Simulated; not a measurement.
Eigenvalues along a path: LiPb

```xyz
2
Lattice="2.5278 1.4594 2.0647 -2.5278 1.4594 2.0647 0.0000 -2.9188 2.0647" Properties=species:S:1:pos:R:3 pbc="T T T"
Li    0.0000    0.0000    3.0970
Pb    0.0000    0.0000    0.0000
```

The cell comes from a relaxation on PAW files under the same functional, begun from a database entry that needn't be the ground state.

All numbers are PBE results (non-relativistic) from the program, with a Γ-centred 12×12×12 k mesh, Fermi–Dirac smearing of 0.05 eV, no spin polarisation. Methods: LAPW: all electrons, basis error target 0.5 meV/atom.

This run: no relativity.

Path points, in fractions of the reciprocal vectors: Γ (0.000, 0.000, 0.000), T (0.500, 0.500, 0.500), H2 (0.500, 0.500, 0.500), H0 (0.500, -0.500, 0.500), L (0.500, 0.000, 0.000), S0 (0.500, -0.500, 0.000), S2 (0.500, 0.000, 0.500), F (0.500, 0.000, 0.500). The distance column jumps between branches of the path. Levels in eV from the Fermi level; bands 13 to 22, counted from the lowest band of the run. The gap is zero, the pressure 0.56 GPa.

```
# k(1/Å) point b13 b14 b15 b16 b17 b18 b19 b20 b21 b22
0.000 Γ -20.23 -20.23 -20.07 -20.07 -20.07 -8.98 1.94 1.94 1.94 5.37
0.380 - -20.19 -20.19 -20.08 -20.08 -20.08 -8.48 0.66 0.66 1.43 7.57
0.761 - -20.12 -20.12 -20.12 -20.10 -20.10 -6.98 -0.64 -0.64 0.53 5.86
1.141 - -20.16 -20.16 -20.16 -20.01 -20.01 -4.55 -1.05 -1.05 -0.25 3.00
1.522 T -20.18 -20.18 -20.18 -19.97 -19.97 -2.22 -0.93 -0.93 -0.93 1.77
1.522 - -20.18 -20.18 -20.18 -19.97 -19.97 -2.22 -0.93 -0.93 -0.93 1.77
1.522 - -20.18 -20.18 -20.18 -19.97 -19.97 -2.22 -0.93 -0.93 -0.93 1.77
1.522 - -20.18 -20.18 -20.18 -19.97 -19.97 -2.22 -0.93 -0.93 -0.93 1.77
1.522 H2 -20.18 -20.18 -20.18 -19.97 -19.97 -2.22 -0.93 -0.93 -0.93 1.77
3.279 H0 -20.18 -20.18 -20.18 -19.97 -19.97 -2.22 -0.93 -0.93 -0.93 1.77
3.589 - -20.17 -20.17 -20.16 -20.01 -19.98 -3.87 -1.92 -0.47 -0.08 2.09
3.900 - -20.15 -20.15 -20.12 -20.10 -20.02 -5.65 -3.20 0.85 1.07 3.04
4.210 - -20.19 -20.13 -20.13 -20.08 -20.06 -6.75 -4.03 2.79 2.82 4.65
4.521 L -20.22 -20.12 -20.12 -20.07 -20.06 -7.12 -4.31 4.34 4.34 6.52
4.741 - -20.22 -20.11 -20.11 -20.09 -20.06 -7.61 -3.44 3.66 3.67 6.65
4.960 - -20.23 -20.15 -20.09 -20.09 -20.07 -8.33 -1.63 2.75 2.76 5.94
5.180 - -20.23 -20.21 -20.08 -20.08 -20.07 -8.82 0.51 2.15 2.15 5.51
5.400 Γ -20.23 -20.23 -20.07 -20.07 -20.07 -8.98 1.94 1.94 1.94 5.37
5.710 - -20.22 -20.20 -20.08 -20.08 -20.07 -8.65 0.46 0.97 2.36 6.03
6.021 - -20.19 -20.12 -20.11 -20.09 -20.09 -7.66 -1.42 -0.47 3.56 5.38
6.332 - -20.16 -20.16 -20.11 -20.11 -20.01 -6.10 -2.66 -1.85 2.54 5.30
6.642 S0 -20.18 -20.14 -20.11 -20.11 -19.97 -4.71 -3.09 -3.09 1.47 6.34
7.884 S2 -20.18 -20.14 -20.11 -20.11 -19.97 -4.71 -3.09 -3.09 1.47 6.34
7.884 - -20.18 -20.14 -20.11 -20.11 -19.97 -4.71 -3.09 -3.09 1.47 6.34
7.885 - -20.18 -20.14 -20.11 -20.11 -19.97 -4.71 -3.09 -3.09 1.47 6.34
7.885 - -20.18 -20.14 -20.11 -20.11 -19.97 -4.71 -3.09 -3.09 1.47 6.34
7.885 F -20.18 -20.14 -20.11 -20.11 -19.97 -4.71 -3.09 -3.09 1.47 6.34
```

Time and hardware: the run behind this (2 atoms in its input) needed 29 s (wall time) on one thread of Intel Xeon Platinum 8275CL (Skylake/Cascade Lake), with a peak memory of 0.56 GiB. Launch command: `dft run input.yaml --threads 1 --pin off --max-ram 2048MiB --backend cpu --events-out ev --progress --plain --runs-dir out`. The host was shared, so the time is rough. The program was a development build.
